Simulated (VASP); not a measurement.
# OZr in VASP: notebook

Aim: see how the results for OZr move with the level of theory and the settings. Levels: PBE+TS, PBE, HSE06+D3(BJ), BLYP+D4. Tasks: atomic charges, electron localisation function, single point, relaxation of the atoms.

Everything below comes from runs of VASP 6.6.1. Logs are shortened: lines on timing, memory, paths and dates and some standing lists are left out, and cuts for length are marked.

## (1) Starting point

The cell holds a molecule in a box, 2 atoms: a = 9.000 Å, b = 9.000 Å, c = 11.000 Å, α = 90.00°, β = 90.00°, γ = 90.00°.

## (2) Atomic charges, PBE+TS

INCAR

```
PREC     = Accurate       # precision mode
ENCUT    = 520            # plane-wave cutoff, eV
EDIFF    = 1E-7           # SCF threshold, eV
ISMEAR   = 0              # smearing method
SIGMA    = 0.01           # smearing width, eV
LREAL    = False          # projectors in reciprocal space
LASPH    = True           # aspherical terms in the spheres
NELM     = 80             # most SCF steps
ALGO     = Normal         # electronic algorithm
ISIF     = 2              # what is computed and relaxed
LWAVE    = False          # write WAVECAR
LCHARG   = False          # write CHGCAR
GGA      = PE             # functional
IVDW     = 2              # dispersion correction
LORBIT   = 11             # projections on sites
```

KPOINTS

```
regular mesh
0
Gamma
  1 1 1
```

POSCAR

```
ZrO
1.0
    9.0000000000      0.0000000000      0.0000000000
    0.0000000000      9.0000000000      0.0000000000
    0.0000000000      0.0000000000     11.0000000000
O Zr
1 1
Direct
    0.5014444400      0.5023333300      0.4252909100
    0.5014444400      0.5023333300      0.5808909100
```

Potentials or basis: VASP PAW PBE potentials, release 64 (O, Zr_sv).

On the command line:

```bash
> cat potpaw_PBE.64/O/POTCAR potpaw_PBE.64/Zr_sv/POTCAR > POTCAR
> mpirun -np 1 vasp_gam > vasp.out
```

OUTCAR:

```text
PREC = Accurate
   ENCUT = 520
   EDIFF = 1E-7
   ISMEAR = 0
   LREAL = False
   LASPH = True
   NELM = 80
   ISIF = 2
   GGA = PE
   IVDW = 2
   LORBIT = 11
  IVDW =   2

 ion  position               nearest neighbor table
   1  0.501  0.502  0.425-   2 1.71
   2  0.501  0.502  0.581-   1 1.71

  LATTYP: Found a simple tetragonal cell.
 ALAT       =     9.0000000000
 C/A-ratio  =     1.2222222222

  Lattice vectors:

 A1 = (   9.0000000000,   0.0000000000,   0.0000000000)
 A2 = (   0.0000000000,   9.0000000000,   0.0000000000)
 A3 = (   0.0000000000,   0.0000000000,  11.0000000000)

Analysis of symmetry for initial positions (statically):
=====================================================================
 Subroutine PRICEL returns:
 Original cell was already a primitive cell.

 Routine SETGRP: Setting up the symmetry group for a
 simple tetragonal supercell.

 Subroutine GETGRP returns: Found  8 space group operations
 (whereof  1 operations were pure point group operations)
 out of a pool of 16 trial point group operations.

The static configuration has the point symmetry C_1 .
 The point group associated with its full space group is C_4v.

Analysis of symmetry for dynamics (positions and initial velocities):
=====================================================================
 Subroutine PRICEL returns:
 Original cell was already a primitive cell.

 Routine SETGRP: Setting up the symmetry group for a
 simple tetragonal supercell.

 Subroutine GETGRP returns: Found  8 space group operations
 (whereof  1 operations were pure point group operations)
 out of a pool of 16 trial point group operations.

The dynamic configuration has the point symmetry C_1 .
 The point group associated with its full space group is C_4v.

 Subroutine INISYM returns: Found  8 space group operations
 (whereof  1 operations are pure point group operations),
 and found     1 'primitive' translations

----------------------------------------------------------------------------------------

                                     Primitive cell

  volume of cell :     891.0000

  direct lattice vectors                    reciprocal lattice vectors
     9.000000000  0.000000000  0.000000000     0.111111111  0.000000000  0.000000000
     0.000000000  9.000000000  0.000000000     0.000000000  0.111111111  0.000000000
     0.000000000  0.000000000 11.000000000     0.000000000  0.000000000  0.090909091

  length of vectors
     9.000000000  9.000000000 11.000000000     0.111111111  0.111111111  0.090909091

  position of ions in fractional coordinates (direct lattice)
     0.501444440  0.502333330  0.425290910
     0.501444440  0.502333330  0.580890910

  ion indices of the primitive-cell ions
   primitive index   ion index
                 1           1
                 2           2

----------------------------------------------------------------------------------------

 KPOINTS: regular mesh

Automatic generation of k-mesh.
 Grid dimensions read from file:
 generate k-points for:    1    1    1

 Generating k-lattice:

  Cartesian coordinates                     Fractional coordinates (reciprocal lattice)
     0.111111111  0.000000000  0.000000000     1.000000000  0.000000000  0.000000000
     0.000000000  0.111111111  0.000000000     0.000000000  1.000000000  0.000000000
     0.000000000  0.000000000  0.090909091     0.000000000  0.000000000  1.000000000

  Length of vectors
     0.111111111  0.111111111  0.090909091

  Shift w.r.t. Gamma in fractional coordinates (k-lattice)
     0.000000000  0.000000000  0.000000000

 Subroutine IBZKPT returns following result:
 ===========================================

 Found      1 irreducible k-points:

 Following reciprocal coordinates:
            Coordinates               Weight
  0.000000  0.000000  0.000000      1.000000
   k-points           NKPTS =      1   k-points in BZ     NKDIM =      1   number of bands    NBANDS=     13
   number of dos      NEDOS =    301   number of ions     NIONS =      2
   total plane-waves  NPLWV = 411600
   dimension x,y,z NGX =    70 NGY =   70 NGZ =   84
   dimension x,y,z NGXF=   140 NGYF=  140 NGZF=  168
   ions per type =               1   1
   NGX,Y,Z   is equivalent  to a cutoff of  12.93, 12.93, 12.70 a.u.
   NGXF,Y,Z  is equivalent  to a cutoff of  25.86, 25.86, 25.39 a.u.
 SYSTEM =  unknown system
   PREC   = accura    normal or accurate (medium, high low for compatibility)
   ISTART =      0    job   : 0-new  1-cont  2-samecut
   ICHARG =      2    charge: 1-file 2-atom 10-const
   ISPIN  =      1    spin polarized calculation?
   LNONCOLLINEAR =      F non collinear calculations
   LSORBIT =      F    spin-orbit coupling
   LASPH  =      T    aspherical Exc in radial PAW
   ENCUT  =  520.0 eV  38.22 Ry    6.18 a.u.  16.73 16.73 20.45*2*pi/ulx,y,z
   NELM   =     80;   NELMIN=  2; NELMDL= -5     # of ELM steps
   EDIFF  = 0.1E-06   stopping-criterion for ELM
   LREAL  =      F    real-space projection
   EDIFFG = 0.1E-05   stopping-criterion for IOM
   NSW    =      0    number of steps for IOM
   IBRION =     -1    ionic relax: 0-MD 1-quasi-New 2-CG
   NFREE  =      0    steps in history (QN), initial steepest desc. (CG)
   ISIF   =      2    stress and relaxation
   ISYM   =      2    0-nonsym 1-usesym 2-fastsym
   POTIM  = 0.5000    time-step for ionic-motion
   TEBEG  =    0.0;   TEEND  =   0.0 temperature during run
   PSTRESS=    0.0 pullay stress
   NELECT =      18.0000    total number of electrons
   NUPDOWN=      -1.0000    fix difference up-down
   EMIN   =  10.00;   EMAX   =-10.00  energy-range for DOS
   EFERMI =   0.00;   METHOD = LEGACY
   ISMEAR =     0;   SIGMA  =   0.01  broadening in eV -4-tet -1-fermi 0-gaus
   EFERMI_NEDOS =   21; number of points for ismear=-14 and -15
   IALGO  =     38    algorithm
   IMIX   =      4    mixing-type and parameters
     AMIX     =   0.40;   BMIX     =  1.00
     AMIX_MAG =   1.60;   BMIX_MAG =  1.00
  volume/ion in A,a.u.               =     445.50      3006.38
  Fermi-wavevector in a.u.,A,eV,Ry     =   0.445868  0.842569  2.704816  0.198798
  Thomas-Fermi vector in A             =   1.423827
   LORBIT       =     11    0 simple, 1 ext, 2 COOP (PROOUT), +10 PAW based schemes
   GGA     = PE    functional components
   LHFCALC =     F    Hartree Fock is set to
   AEXX    =    0.0000 exact exchange contribution
   IVDW    =     2    specifies the selected vdW correction
   LEPSILON=     F    determine dielectric tensor
   LRPA    =     F    only Hartree local field effects (RPA)
 non-spin polarized calculation
 Gauss-broadening in eV      SIGMA  =   0.01
  energy-cutoff  :      520.00
  volume of cell :      891.00
 maximum number of plane-waves:     12007
 NGX is ok and might be reduce to    70
   NGX = 33   NGY = 33   NGZ = 41

 number of electron      17.9999999 magnetization

 Free energy of the ion-electron system (eV)
  ---------------------------------------------------
  ext. energy  EPLUGINS =         0.00000000
  ---------------------------------------------------
  free energy    TOTEN  =       -12.58680815 eV

  energy without entropy =      -12.58680815  energy(sigma->0) =      -12.58680815

 E-fermi :  -4.0378     XC(G=0):  -1.5128

 val. band max:       -4.1268198373   @ k =   0.0000   0.0000   0.0000
 cond. band min:      -3.9004309206   @ k =   0.0000   0.0000   0.0000
 fundamental gap:      0.2263889167
 Fermi energy:        -4.0377570622

 k-point     1 :       0.0000    0.0000    0.0000
  band No.  band energies     occupation
      1     -54.9324      2.00000
      2     -33.4507      2.00000
      3     -32.9748      2.00000
      4     -32.9748      2.00000
      5     -21.3296      2.00000
      6      -8.3097      2.00000
      7      -8.3097      2.00000
      8      -8.1056      2.00000
      9      -4.1268      2.00000
     10      -3.9004      0.00000
     11      -3.8948      0.00000
     12      -2.2782      0.00000
     13      -2.2782      0.00000

------------------------ aborting loop because EDIFF is reached ----------------------------------------

  Hirshfeld charges:
            ion         q(e)
   ------------------------------
      1     O       -0.37326019
      2     Zr       0.37326019

  Tkatchenko/Scheffler method for vdW energy calculation

  Number of pair interactions contributing to vdW energy:    1753

  Edisp (eV):   -0.00645

  FORCE on cell =-STRESS in cart. coord.  units (eV):
  Direction    XX          YY          ZZ          XY          YZ          ZX
  --------------------------------------------------------------------------------------
  -------------------------------------------------------------------------------------
  Total      -0.21847    -0.21847     0.81553     0.00000     0.00000    -0.00000
  in kB      -0.39285    -0.39285     1.46646     0.00000     0.00000    -0.00000
  external pressure =        0.23 kB  Pullay stress =        0.00 kB

 VOLUME and BASIS-vectors are now :
 -----------------------------------------------------------------------------
  energy-cutoff  :      520.00
  volume of cell :      891.00
      direct lattice vectors                 reciprocal lattice vectors
     9.000000000  0.000000000  0.000000000     0.111111111  0.000000000  0.000000000
     0.000000000  9.000000000  0.000000000     0.000000000  0.111111111  0.000000000
     0.000000000  0.000000000 11.000000000     0.000000000  0.000000000  0.090909091

 POSITION                                       TOTAL-FORCE (eV/Angst)
 -----------------------------------------------------------------------------------
      4.51300      4.52100      4.67820         0.000000     -0.000000     -0.520528
      4.51300      4.52100      6.38980         0.000000      0.000000      0.520528
 -----------------------------------------------------------------------------------
    total drift:                                0.000042      0.000050     -0.000295

  FREE ENERGIE OF THE ION-ELECTRON SYSTEM (eV)
  ---------------------------------------------------
  free  energy   TOTEN  =       -12.5932535966 eV

  energy  without entropy=      -12.5932535966  energy(sigma->0) =      -12.59325360

 total charge

# of ion       s       p       d       tot
------------------------------------------
    1        1.612   3.364   0.000   4.977
    2        2.415   5.934   1.579   9.928
--------------------------------------------------
tot          4.027   9.298   1.579  14.905
```

Wall time 2.4 min (1 thread of Intel Xeon Platinum 8375C at 2.90GHz (Ice Lake), shared host); peak memory 0.72 GiB.

What came out:

| Property | Result |
| --- | --- |
| Free energy | -12.5933 eV |
| Largest force | 0.521 eV/Å |
| Gap between the frontier levels | 0.23 eV |
| Valence electrons inside the program's atomic spheres | O 4.98; Zr 9.93 |
| Hirshfeld charges | O -0.37; Zr +0.37 e |
| Dispersion energy per atom | -0.003 eV |

Forces on the atoms (eV/Å):
```
O    0.000  0.000 -0.521
Zr   0.000  0.000  0.521
```

## (3) Electron localisation function, PBE

INCAR

```
SYSTEM = ZrO
PREC     = Accurate       ! precision mode
ENCUT    = 520            ! plane-wave cutoff, eV
EDIFF    = 1E-6           ! SCF threshold, eV
ISMEAR   = 0              ! smearing method
SIGMA    = 0.01           ! smearing width, eV
LREAL    = .FALSE.        ! projectors in reciprocal space
LASPH    = .TRUE.         ! aspherical terms in the spheres
NELM     = 80             ! most SCF steps
ALGO     = Normal         ! electronic algorithm
ISIF     = 2              ! what is computed and relaxed
LWAVE    = .FALSE.        ! write WAVECAR
LCHARG   = .TRUE.         ! write CHGCAR
GGA      = PE             ! functional
LELF     = .TRUE.         ! ELF
```

KPOINTS

```
Automatic mesh
0
G
  1 1 1
  0 0 0
```

POSCAR is that of step 2.

Potentials or basis: VASP PAW PBE potentials, release 64 (O, Zr_sv).

On the command line:

```bash
> cat potpaw_PBE.64/O/POTCAR potpaw_PBE.64/Zr_sv/POTCAR > POTCAR
> mpirun -np 1 vasp_gam > vasp.out
```

It took 2 min on 1 thread of Intel Xeon Platinum 8375C at 2.90GHz (Ice Lake), shared host; peak memory 0.7 GiB.

It converged, with:

| Property | Result |
| --- | --- |
| Free energy | -12.5868 eV |
| Largest force | 0.520 eV/Å |
| Gap between the frontier levels | 0.23 eV |

Forces on the atoms (eV/Å):
```
O    0.000  0.000 -0.520
Zr   0.000  0.000  0.520
```

Levels at points of the mesh, in eV from the valence-band top:
```
           k point  band 6  band 7  band 8  band 9  band 10  band 11  band 12  band 13
(0.00, 0.00, 0.00)   -4.18   -4.18   -3.98    0.00     0.23     0.23     1.85     1.85
```

## (4) Single point, HSE06+D3(BJ)

POSCAR is that of step 3.

INCAR.step1

```
PREC = Accurate ; ENCUT = 400
EDIFF = 1E-5 ; ISMEAR = 0
SIGMA = 0.01 ; LREAL = F
LASPH = T ; NELM = 80
ALGO = Normal ; ISIF = 2
LWAVE = T ; GGA = PE
```

INCAR.step2

```
PREC = Accurate ; ENCUT = 400
EDIFF = 1E-7 ; ISMEAR = 0
SIGMA = 0.01 ; LREAL = F
LASPH = T ; NELM = 80
ALGO = Normal ; ISIF = 2
LWAVE = F ; LCHARG = T
GGA = PE ; LHFCALC = T
HFSCREEN = 0.2 ; PRECFOCK = Fast
IVDW = 12 ; VDW_S6 = 1.0
VDW_S8 = 2.31 ; VDW_A1 = 0.383
VDW_A2 = 5.685 ; LELF = T
LVHAR = T ; LVACPOTAV = T
ISTART = 1
```

KPOINTS

```
regular mesh
0
Gamma
  1 1 1
```

Potentials or basis: VASP PAW PBE potentials, release 64 (O_s, Zr_sv).

On the command line:

```bash
> cat potpaw_PBE.64/O_s/POTCAR potpaw_PBE.64/Zr_sv/POTCAR > POTCAR
> cp INCAR.step1 INCAR
> mpirun -np 1 vasp_gam > vasp.out
> cp INCAR.step2 INCAR
> mpirun -np 1 vasp_gam > vasp.out
```

Wall time 5.9 min (1 thread of Intel Xeon Platinum 8375C at 2.90GHz (Ice Lake), shared host); peak memory 0.62 GiB.

Results (log left out):

```
Free energy                     : -15.9811 eV
Largest force                   : 0.231 eV/Å
Gap between the frontier levels : 1.35 eV
Dispersion energy per atom      : -0.012 eV
```

Forces in eV/Å, atoms in the order of the input:
```
O    0.000  0.000 -0.231
Zr   0.000  0.000  0.231
```

Levels at points of the mesh, in eV from the valence-band top:
| k point | band 7 | band 8 | band 9 | band 10 | band 11 | band 12 |
| --- | --- | --- | --- | --- | --- | --- |
| (0.00, 0.00, 0.00) | -4.79 | -4.66 | 0.00 | 1.35 | 1.36 | 2.67 |

Caveat: the PAW data sets were made with another functional, which shifts forces and pressure a little.

## (5) Relaxation of the atoms, BLYP+D4

INCAR

```
AGGAC    = 1.0          
AGGAX    = 1.0          
ALDAC    = 0.0          
ALDAX    = 1.0          
ALGO     = Fast           # electronic algorithm
EDIFF    = 1E-6           # SCF threshold, eV
EDIFFG   = -0.01          # ionic threshold
ENCUT    = 900            # plane-wave cutoff, eV
GGA      = B5             # functional
IBRION   = 2              # ionic algorithm
ISIF     = 2              # what is computed and relaxed
ISMEAR   = 0              # smearing method
IVDW     = 13             # dispersion correction
LASPH    = True           # aspherical terms in the spheres
LCHARG   = False          # write CHGCAR
LREAL    = False          # projectors in reciprocal space
LWAVE    = False          # write WAVECAR
NELM     = 100            # most SCF steps
NSW      = 40             # ionic steps
PREC     = Accurate       # precision mode
SIGMA    = 0.01           # smearing width, eV
VDW_A1   = 0.44488865   
VDW_A2   = 4.0933009    
VDW_S6   = 1.0          
VDW_S8   = 2.34076671
```

KPOINTS

```
k-points
0
Gamma
  1 1 1
```

POSCAR is that of step 4.

Potentials or basis: VASP PAW PBE potentials, release 64 (O_h, Zr_sv).

On the command line:

```bash
> cat potpaw_PBE.64/O_h/POTCAR potpaw_PBE.64/Zr_sv/POTCAR > POTCAR
> mpirun -np 1 vasp_gam > vasp.out
```

Run time: 22 min. Hardware: 1 thread of Intel Xeon Platinum 8375C at 2.90GHz (Ice Lake), shared host; peak memory 1.5 GiB.

Results (log left out):

```yaml
Free_energy: -12.3646 eV
Energy_gained_by_relaxing: 4.3 meV/atom
Ionic_steps: 3
Gap_between_the_frontier_levels: 0.21 eV
Dispersion_energy_per_atom: -0.053 eV
```

Step by step:
| step | energy change (eV) | largest force (eV/Å) | pressure (GPa) |
| --- | --- | --- | --- |
| 1 | 0.0000 | 0.9186 | 0.06 |
| 2 | 0.0899 | 2.6858 | -0.33 |
| 3 | -0.0087 | 0.0011 | -0.04 |

Final structure:
```
O Zr
1.0
     9.00000    0.00000    0.00000
     0.00000    9.00000    0.00000
     0.00000    0.00000   11.00000
O Zr
1 1
Direct
  0.50144 0.50233 0.42441
  0.50144 0.50233 0.58177
```

Levels at points of the mesh, in eV from the valence-band top:
| k point | band 6 | band 7 | band 8 | band 9 | band 10 | band 11 | band 12 | band 13 |
| --- | --- | --- | --- | --- | --- | --- | --- | --- |
| (0.00, 0.00, 0.00) | -3.96 | -3.96 | -3.87 | 0.00 | 0.21 | 0.22 | 1.81 | 1.85 |

Caveat: the cutoff is under 1.25 times the usual one of these potentials, so pressure, stress and relaxed cells hold a basis-set (Pulay) error; the PAW data sets were made with another functional, which shifts forces and pressure a little. As with any semilocal functional, this BLYP gap is likely too small.

## (6) Summary

| task | level | potentials or basis | cell | cutoff (eV) | grid for exact exchange (PRECFOCK) | screening parameter | gap on the mesh (eV) | largest force (eV/Å) |
| --- | --- | --- | --- | --- | --- | --- | --- | --- |
| atomic charges | PBE+TS | VASP PAW PBE potentials, release 64 (O, Zr_sv) | as given | 520 | - | - | 0.23 | 0.52 |
| electron localisation function | PBE | VASP PAW PBE potentials, release 64 (O, Zr_sv) | as given | 520 | - | - | 0.23 | 0.52 |
| single point | HSE06+D3(BJ) | VASP PAW PBE potentials, release 64 (O_s, Zr_sv) | as given | 400 | Fast | 0.2 1/A | 1.35 | 0.23 |
| relaxation of the atoms | BLYP+D4 | VASP PAW PBE potentials, release 64 (O_h, Zr_sv) | atoms relaxed | 900 | - | - | 0.21 | - |

Alike in all rows: no spin polarisation; k mesh 1 × 1 × 1; smearing gaussian 0.01 eV.

Caveats: the PAW data sets were made with another functional, which shifts forces and pressure a little (some runs); the cutoff is under 1.25 times the usual one of these potentials, so pressure, stress and relaxed cells hold a basis-set (Pulay) error (some runs).

Total energies depend on the potentials used, so only differences within one code and one set of settings carry meaning.
